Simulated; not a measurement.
Structure: HfTi3O8 on the sites of the anatase structure (relaxed group Cm), at its r2SCAN minimum. It is monoclinic, Cm (No. 8); conventional cell a = 10.550 Å, b = 3.844 Å, c = 7.649 Å, β = 111.0°, 12.06 Å³ an atom. Ti is surrounded by 6 O at 1.90–2.03 Å and 1 Ti at 3.04 Å; Ti is surrounded by 6 O at 1.89–2.07 Å and 3 Ti at 3.04–3.07 Å; O is surrounded by 3 Ti at 1.97–1.98 Å; O is surrounded by 2 Ti at 1.92–1.95 Å and 1 Hf at 2.05 Å; O is surrounded by 3 Ti at 1.90–2.07 Å; O is surrounded by 3 Ti at 1.97 Å; Ti is surrounded by 6 O at 1.92–2.04 Å and 2 Ti at 3.07 Å; Hf is surrounded by 6 O at 2.00–2.15 Å (further sites aren't listed).

```
Ti O Hf
1.0
     5.27471   -1.92185    0.03151
     5.27471    1.92185    0.03151
    -2.78482    0.00000    7.12418
Ti O Hf
3 8 1
Direct
  0.00617 0.00617 0.01089
  0.24914 0.24914 0.37572
  0.99226 0.99226 0.49805
  0.44994 0.44994 0.47514
  0.20412 0.20412 0.10893
  0.03942 0.03942 0.27163
  0.79216 0.79216 0.39587
  0.47016 0.47016 0.98456
  0.19895 0.19895 0.58936
  0.03859 0.03859 0.76506
  0.80680 0.80680 0.90291
  0.25228 0.25228 0.87187
```

3 runs of a plane-wave code on this cell differ in the functional (and in the settings that go with it). Levels are in eV from each run's valence top; v1 is the last filled band, c1 the first empty one.

Run A, mean stress 0.0 GPa (compression positive):
```
point     v2     v1    c1    c2
    Γ  -0.49  -0.45  2.69  3.41
    C  -0.51  -0.14  3.65  3.70
   Y₂  -0.18  -0.17  2.85  3.23
```

Run B, mean stress -1.8 GPa (compression positive):
```
point     v2     v1    c1    c2
    Γ  -0.50  -0.46  3.82  4.65
    C  -0.53  -0.13  4.90  4.99
   Y₂  -0.17  -0.16  4.01  4.44
```

Run C, mean stress +4.6 GPa (compression positive):
```
point     v2     v1    c1    c2
    Γ  -0.47  -0.43  2.32  3.03
    C  -0.49  -0.14  3.29  3.35
   Y₂  -0.16  -0.15  2.48  2.85
```

Task: Match the runs to PBE, r2SCAN, HSE06.

Result: A is r2SCAN, B is HSE06, C is PBE. In order of the gap: PBE 2.32, r2SCAN 2.69, HSE06 3.82 eV. The stress vanishes for r2SCAN, which relaxed the cell.

Spin-unpolarised throughout. Whether this structure exists isn't addressed.

No spin-orbit coupling is included; it can move band edges with weight on the heavy atoms by tenths of an eV.

The stress of a hybrid is loosely converged in these runs.

The meshes of the hybrids are coarse, so their gaps aren't converged to the digits shown.

Wall-clock times with 12 atoms in the input: PBE band structure, 28 s; r2SCAN single point, 48 s; HSE06 single point, 82 s; r2SCAN relaxation, 83 s; PBE relaxation, 2.6 min. They ran on one NVIDIA H100 GPU, with 2 threads of AMD EPYC 7R13 (Zen 3). This isn't a like-for-like benchmark. The hosts were shared, and the program was a development build.
